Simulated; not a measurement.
Level of theory: DFT PBE, scalar-relativistic, plane waves, PAW. All cells share a 420 eV cutoff and Γ-centred k meshes spaced about 0.3 Å⁻¹ or finer (0.25 for metals, 2π included). No spin polarisation in the final relaxations.

All energies are static (0 K, no zero-point motion). All come from trial cells, and lower structures may exist.

Question: These unrelaxed guesses for La2SnO5 are each relaxed within their symmetry. Order them by the energy at which they end, lowest first.
A.

Space group Cmc2_1 (No. 36). a = 16.200 Å, b = 5.700 Å, c = 5.600 Å, α = 90.00°, β = 90.00°, γ = 90.00°
```
atom  site  symmetry       x       y       z
  La    8b         1  0.6670  0.2500  0.5000
  Sn    4a       m.. 0.0000  0.2500  0.5000
   O    8b         1  0.6100  0.8500  0.5000
   O    4a       m.. 0.0000  0.0200  0.2600
   O    8b         1  0.7500  0.5000  0.2500
```

B.

Space group Pbam (No. 55). a = 7.300 Å, b = 10.200 Å, c = 3.450 Å, α = 90.00°, β = 90.00°, γ = 90.00°
```
atom  site  symmetry       x       y       z
  La    4h       ..m  0.5500  0.8300  0.5000
  Sn    2a     ..2/m  0.0000  0.0000  0.0000
   O    4h       ..m  0.8700  0.0660  0.5000
   O    4g       ..m  0.1640  0.1670  0.0000
   O    2c     ..2/m  0.5000  0.0000  0.0000
```

C.

Space group Cmcm (No. 63). a = 4.190 Å, b = 11.000 Å, c = 11.160 Å, α = 90.00°, β = 90.00°, γ = 90.00°
| atom | site | symmetry | x | y | z |
| --- | --- | --- | --- | --- | --- |
| La | 8f | m.. | 0.5000 | 0.3650 | 0.0650 |
| Sn | 4c | m2m | 0.0000 | 0.1900 | 0.2500 |
| O | 8f | m.. | 0.0000 | 0.0470 | 0.1150 |
| O | 8f | m.. | 0.0000 | 0.3110 | 0.4300 |
| O | 4c | m2m | 0.0000 | 0.2350 | 0.7500 |

Answer: B (ends in Pbam, 0 meV/atom), C (ends in Cmcm, 20 meV/atom), A (ends in Cmc2_1, 42 meV/atom).

With atoms moved at random, Pbam came back. Without a clear test, and held by symmetry: Cmcm and Cmc2_1.

Some candidate types were left out of the draw beforehand, so a known form may be missing.

Cost: 6 of the runs behind this (PBE cell relaxation; inputs of 16 atoms) took 1.8 to 18 min of wall time each (median 5.1 min), on one thread of Arm Neoverse V1. Launch command: `dft run input.yaml --threads 1 --pin off --max-ram 2560MiB --backend cpu --events-out ev --progress --plain --runs-dir out`. The hosts were shared, so the times are rough. The program was a development build.
